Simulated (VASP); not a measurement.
# GaN: local potentials

GaN, P6_3mc (no. 186), 4 atoms in the cell. PBE, local potentials; PAW potentials Ga_d, N (PBE set).

## Input

INCAR.step1:
```
ALGO = Normal ; EDIFF = 1E-6
ENCUT = 700 ; GGA = PE
ISMEAR = 0 ; KPAR = 4
LASPH = T ; LCHARG = F
LREAL = F ; LVHAR = T
LWAVE = T ; NBANDS = 26
NELM = 120 ; PREC = Accurate
SIGMA = 0.02
```

INCAR.step2, as INCAR.step1 but for:
```
- LVHAR = T
- LWAVE = T
+ ISTART = 1
+ LVTOT = T
+ LWAVE = F
```

KPOINTS:
```
Automatic mesh
0
Gamma
  14 14 8
  0 0 0
```

POSCAR:
```
GaN
1.0
    3.1800000000      0.0000000000      0.0000000000
   -1.5900000000      2.7539607840      0.0000000000
    0.0000000000      0.0000000000      5.1660000000
Ga N
2 2
Direct
    0.6666666667      0.3333333333      0.5000000000
    0.3333333333      0.6666666667      0.0000000000
    0.6666666667      0.3333333333      0.8750000000
    0.3333333333      0.6666666667      0.3750000000
```

Commands (each step's output is kept before the next begins):
```
cat potpaw_PBE.64/Ga_d/POTCAR potpaw_PBE.64/N/POTCAR > POTCAR
cp INCAR.step1 INCAR
mpirun -np 4 vasp_std > vasp.out
mv LOCPOT LOCPOT.hartree
cp INCAR.step2 INCAR
mpirun -np 4 vasp_std > vasp.out
mv LOCPOT LOCPOT.total
```

## Result

- Top filled level over the potential at the emptiest point (eV): -3.50
- Mean exchange-correlation potential (eV): -11.72
- Exchange-correlation potential at the emptiest point (eV): -5.57

Limits: the top filled level is the valence top on the mesh where the run has a gap and the Fermi level where it has none, and both move with the k mesh.

VASP 6.6.1 took 77 s on 4 cores (Intel Xeon Platinum 8259CL @ 2.50GHz (Skylake/Cascade Lake)), a shared host.
